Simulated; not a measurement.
## How far is PAW off for TiCl₂?

```yaml
crystal:
  lattice:
    - [3.29200, 0.00000, 0.00000]
    - [-1.64600, 2.85095, 0.00000]
    - [0.00000, 0.00000, 7.31233]
  atoms:
    - { symbol: Ti, position: [0.00000, 0.00000, 0.00000] }
    - { symbol: Cl, position: [0.33333, 0.66667, 0.21818] }
    - { symbol: Cl, position: [0.66667, 0.33333, 0.78182] }
```

Atom numbers follow the list: Ti1, Cl2, Cl3.

The cell was built from the CdI2 type and relaxed in the same program, and has space group P-3m1; it needn't be a known or the stable phase.

All numbers are computed: DFT, PBE, PAW with the program's default frozen-core files, scalar-relativistic; DFT, PBE, all-electron LAPW, scalar-relativistic.

For PAW: a Γ-centred 13×13×7 k mesh, Fermi–Dirac smearing of 0.05 eV, cutoff 420 eV, no spin polarisation. LAPW targets a basis error of 0.5 meV/atom. The runs share mesh, smearing and spin set-up. Plane-wave (PAW) pressures include the program's estimate of the Pulay term.

Stress and pressure are positive in compression.

Levels count from the Fermi level.

PAW results:

```
                      quantity     PAW
                pressure (GPa)    0.00
highest filled level at M (eV)  -1.191
  lowest empty level at M (eV)   1.425
highest filled level at L (eV)  -1.222
  lowest empty level at L (eV)   1.425
highest filled level at Γ (eV)  -0.468
  lowest empty level at Γ (eV)   0.114
```

Q: What does full-potential LAPW give for the same quantities?

A: 
| quantity | LAPW |
| --- | --- |
| pressure (GPa) | 0.01 |
| highest filled level at M (eV) | -1.192 |
| lowest empty level at M (eV) | 1.425 |
| highest filled level at L (eV) | -1.222 |
| lowest empty level at L (eV) | 1.425 |
| highest filled level at Γ (eV) | -0.468 |
| lowest empty level at Γ (eV) | 0.114 |

Of two timed runs behind this (inputs of 3 atoms), the shorter took 26 s of wall time and the longer 64 s, on one thread (processor not recorded). The program was a development build.
